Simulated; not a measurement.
Cu Kα1 powder pattern (kinematic, no thermal factors).
2θ (°) (relative intensity): 36.82 (100), 37.19 (32), 42.89 (79), 62.01 (25), 62.52 (24), 74.35 (12), 74.58 (25), 75.04 (12), 78.34 (13), 79.25 (4)

The pattern is computed from a structure relaxed with DFT PBE, scalar-relativistic, plane waves, PAW. No spin polarisation. Its elements are C, Mo.

Q: Give the structure.

A: Mo$_{2}$C.
Space group R-3m:H (No. 166). a = 2.991 Å, b = 2.991 Å, c = 14.493 Å, α = 90.00°, β = 90.00°, γ = 120.00°
```tsv
atom	site	symmetry	x	y	z
Mo	6c	3m	0.0000	0.0000	0.7514
C	3a	-3m	0.0000	0.0000	0.0000
```

A pattern alone doesn't exclude other cells with like lines; this is the one computed.

The cell was found from a structure generator's guess, not taken from experiment.

Of two of the runs behind this (inputs of 3 atoms), the shorter took 21 s of wall time and the longer 41 s, on one thread of AMD EPYC 9R45 (Zen 5). The hosts were shared, and the program was a development build.
